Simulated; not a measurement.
input.yaml

```yaml
crystal:
  lattice:
    - [3.8908740573, 0.0, 0.0]
    - [-1.9454370286, 3.3695957766, 0.0]
    - [0.0, 0.0, 6.3714896912]
  atoms:
    - { symbol: Yb, position: [0.3333333333, 0.6666666667, 0.25] }
    - { symbol: Yb, position: [0.6666666667, 0.3333333333, 0.75] }
hamiltonian:
  xc: blyp
  pseudopotentials:
    kind: paw
    paw:
      Yb: "pseudopotentials/Yb.paw"
basis:
  ecutwfc: 420
  fft_grid_basis: typed
kpoints:
  mp_grid: { grid: [11, 11, 6], shift: [0, 0, 0] }
magnetization:
  spin_polarized: false
scf:
  occupations: { method: fermi_dirac, width: 0.1 }
  lower_state_search: "off"
output:
  stress: true
  write_density: true
  write_potential: true
  elf: true
  volumetric_format: npy
```

and its output:

```
band count auto-derived: 30 (N_el = 48.0; filled up to band 24; 29 by the electrons, moments and atoms)
Engine: dft, aarch64-unknown-linux-gnu
Pseudopotentials: kind: paw
Pseudopotential: Yb, paw, valence charge 24, recommended cutoff 420 eV (normal) 
Functional definition: BLYP
  parameter beta = 0.0042
  parameter a = 0.04918
  parameter b = 0.132
  parameter c = 0.2533
  parameter d = 0.349
  exchange = b88_x(beta = beta)
  correlation = lyp_c(a = a, b = b, c = c, d = d)
Crystal: 2 atoms, lattice volume = 83.535 Å³
Basis set: ecut = 420 eV, 1665 PW (Γ), exchange–correlation on 54×54×90 points (8 copies of the dense FFT grid, shifted against one another)
Bands: 30, of which v1, the nominal top of the filled ones, is band 24 counted from 1 (23 counted from 0)
Symmetry: 24 space group operations
Space group: P63/mmc (ITA 194), of the structure as read, at distance tolerance 4.4e-5 Å
k-points: 64 of 726
Non-local potential: Yb, projectors of the file, l = 0: 3, l = 1: 2, l = 2: 2, l = 3: 3
PAW form: soft (Blöchl's): semilocal exchange-correlation on the pseudo side does not see the compensation charge
PAW frozen core: Yb, regenerated for the run's functional, and the local potential with it (the file was generated under x = pbe(κ = 0.804, μ = 0.2195149727645171), c = pbe(β = 0.06672455060314922))
PAW one-centre angular grid: Yb, 590 points (default); XC on 64 Gauss nodes
Initial density: superposition of atomic densities (neutral atoms: chi_scale 0, normalization atom), corrected by the library's trained network
Initial wavefunctions: pseudopotential atomic-orbital guess
Functional: x = b88, c = lyp
SCF iter   1: F=—  HF=-27636.675123 eV  |F-HF|=—  |Δ(HF+E_count)|=         —  Δρ=3.92e-3  dr2=9.91e-3  ethr=1.77e-3  ⟨swp⟩=5.6  Hψ=7814  notcnv=0
SCF iter   2: F=—  HF=-27636.664346 eV  |F-HF|=—  |Δ(HF+E_count)|=   1.08e-2  Δρ=2.39e-3  dr2=5.84e-3  ethr=2.06e-5  ⟨swp⟩=2.0  Hψ=3728  notcnv=0
SCF iter   3: F=—  HF=-27636.662706 eV  |F-HF|=—  |Δ(HF+E_count)|=   1.64e-3  Δρ=1.87e-3  dr2=4.59e-3  ethr=1.22e-5  ⟨swp⟩=2.8  Hψ=3446  notcnv=0
SCF iter   4: F=—  HF=-27636.662976 eV  |F-HF|=—  |Δ(HF+E_count)|=   2.71e-4  Δρ=9.86e-4  dr2=1.34e-3  ethr=9.57e-6  ⟨swp⟩=1.0  Hψ=1920  notcnv=0
SCF iter   5: F=—  HF=-27636.663148 eV  |F-HF|=—  |Δ(HF+E_count)|=   1.72e-4  Δρ=2.23e-4  dr2=6.89e-5  ethr=2.79e-6  ⟨swp⟩=2.6  Hψ=3022  notcnv=0
SCF iter   6: F=—  HF=-27636.663144 eV  |F-HF|=—  |Δ(HF+E_count)|=   3.95e-6  Δρ=6.75e-5  dr2=3.96e-6  ethr=1.44e-7  ⟨swp⟩=2.0  Hψ=3457  notcnv=0
SCF iter   7: F=—  HF=-27636.663141 eV  |F-HF|=—  |Δ(HF+E_count)|=   3.13e-6  Δρ=1.85e-5  dr2=3.30e-7  ethr=8.25e-9  ⟨swp⟩=3.1  Hψ=4620  notcnv=0
SCF iter   8: F=—  HF=-27636.663142 eV  |F-HF|=—  |Δ(HF+E_count)|=   4.42e-7  Δρ=1.18e-5  dr2=8.83e-8  ethr=2.08e-10  ⟨swp⟩=13.0  Hψ=18535  notcnv=0
SCF iter   9: F=—  HF=-27636.663142 eV  |F-HF|=—  |Δ(HF+E_count)|=  8.51e-10  Δρ=4.95e-6  dr2=1.50e-8  ethr=1.84e-10  ⟨swp⟩=9.3  Hψ=15087  notcnv=0
SCF iter  10: F=-27636.663142 eV  HF=-27636.663142 eV  |F-HF|=3.57e-10  |Δ(HF+E_count)|=   1.83e-8  Δρ=1.09e-6  dr2=1.47e-9  ethr=3.12e-11  ⟨swp⟩=9.8  Hψ=15252  notcnv=0
SCF 1 converged in 10 iterations: F = -27636.663142 eV  dr2 = 1.47e-9
SCF converged after 10 iterations
Free energy (F): -27636.663142 eV
Harris-Foulkes:  -27636.663142 eV  (|F-HF|=3.57e-10)
Internal energy: -27636.495162 eV  (E = F + TS)
E sigma→0 (E₀):  -27636.579152 eV
Entropy (-TS):   -0.167980 eV (-83.990 meV/atom)
Fermi energy:    9.409926 eV
--- Per-component energies (eV) ---
  E_band       = -69.577504
  E_kinetic    = 701.653274
  E_local      = -13190.159002  (includes V_loc(G=0)·N_el)
  E_nonlocal   = 1099.497820
  E_hartree    = 5739.062178
  E_xc         = -318.120997
  E_vxc        = -395.393537  (∫ρ·V_xc dr)
  E_paw        = -14764.185477  (= ΣΔE_a)
  E_vpaw       = 236.696168  (= ΣTr[D̂ρ^β])
  E_aug_tail   = 0.000006  (compensation charges beyond the density's cutoff)
  E_ewald      = -6904.275438
  E_core_change = 0.032475  (= ΣΔE_core)
  E_smearing   = -0.167980  (= −TS)
  E_closure    = -0.000000  (closes the sum)
  Σ components = -27636.663142   (vs F -27636.663142, Δ=0.00e0)
--- Stress (GPa, compression-positive) ---
       -1.473187      -0.000000      -0.000000
       -0.000000      -1.473187       0.000000
       -0.000000       0.000000      -1.461030
  P = ⅓ Tr σ = -1.4691 GPa (-14.691 kbar)
--- Band table (eV; the first three rows and the last of 64) ---
  k-point 0: bands = ["-42.4922", "-42.4844", "-15.0043", "-14.8318", "-14.8318", "-14.8036", "-14.8036", "-14.8032", "4.5737", "7.6126", "8.8170", "8.8250", "8.8330", "8.8450", "8.8687", "8.8687", "8.8741", "8.8741", "8.8857", "8.8857", "8.9127", "8.9127", "8.9284", "8.9310", "9.6090", "11.8903", "11.9164", "11.9164", "12.3895", "12.3895"]
  k-point 1: bands = ["-42.4917", "-42.4849", "-14.9912", "-14.8299", "-14.8299", "-14.8170", "-14.8055", "-14.8055", "4.7128", "7.2546", "8.8116", "8.8173", "8.8331", "8.8599", "8.8599", "8.8603", "8.8774", "8.8774", "8.8875", "8.8875", "8.9187", "8.9187", "8.9286", "8.9309", "9.8297", "11.7332", "11.8664", "11.8664", "12.2877", "12.2877"]
  k-point 2: bands = ["-42.4903", "-42.4863", "-14.9550", "-14.8545", "-14.8248", "-14.8248", "-14.8106", "-14.8106", "5.1172", "6.5127", "8.8068", "8.8087", "8.8451", "8.8550", "8.8550", "8.8629", "8.8649", "8.8649", "8.9046", "8.9046", "8.9233", "8.9233", "8.9291", "8.9304", "10.2816", "11.3258", "11.8265", "11.8265", "12.0760", "12.0760"]
  k-point 63: bands = ["-42.4823", "-42.4823", "-14.9699", "-14.9699", "-14.9194", "-14.9194", "-14.8428", "-14.8428", "8.7230", "8.7230", "8.8384", "8.8384", "8.8546", "8.8546", "8.8597", "8.8597", "8.8674", "8.8674", "8.8802", "8.8802", "8.9128", "8.9128", "9.1958", "9.1958", "9.7546", "9.7546", "10.0466", "10.0466", "12.5817", "12.5817"]
```

Cost: the BLYP equation of state behind this (2 atoms in its input) took 7.1 s on 2 threads of Arm Neoverse V2. The host was shared with other jobs. The program was a development build.
